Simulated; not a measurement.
# Two states of VP4

```xyz
10
Lattice="5.2024 0.0000 0.0000 2.2966 -5.4858 0.0000 0.0000 0.0000 17.7874" Properties=species:S:1:pos:R:3 pbc="T T T"
P     4.5242   -2.9431    4.3207
P     2.4485   -2.9987    3.8454
P     6.1413   -2.5082    1.0145
P     2.9556   -2.5256    1.6735
V     5.9244   -4.7668    4.0451
V     4.5521   -0.5362    1.3693
P     5.3884   -4.4733    1.7318
P     3.3044   -4.5039    0.8859
P     5.1134   -0.8863    3.5377
P     1.9742   -1.0078    4.4120
```

The numbers come from plane-wave PAW DFT: r2SCAN, 500 eV, 4×4×1 (shifted by 0.5, 0, 0 steps) k points, fermi-dirac occupations (width 0.1 eV). Nothing was relaxed.

State A: V5 up, V6 up (collinear spin). State B: V5 down, V6 up (collinear spin).

Q: Compare the two self-consistent states.

A: State B is lower by 13.0 meV an atom at zero smearing; in free energy at this smearing B lies -12.0 meV an atom from A.

```tsv
state	free energy (meV/atom)	largest moment in a small sphere (μB)	net moment (μB/cell)	gap on mesh (eV)	pressure (GPa)	largest force (eV/Å)
A	12.0	1.58	4.78	metal	1.6	3.57
B	0.0	1.55	0.09	0.13	1.5	3.46
```

Origin: a slab in vacuum, so it need not be a known compound. Caveats: the exchange-correlation potential is rough where the density is thin; the k mesh is coarse if the cell is a metal; atoms or cell far from equilibrium; the gap is not wide against the smearing; stress is the mean over slab and vacuum.

Run times: of two timed runs behind this (inputs of 10 atoms), the shorter needed 3.3 min of wall time and the longer 3.8 min, on 2 threads (processor not recorded). The program was a development build.
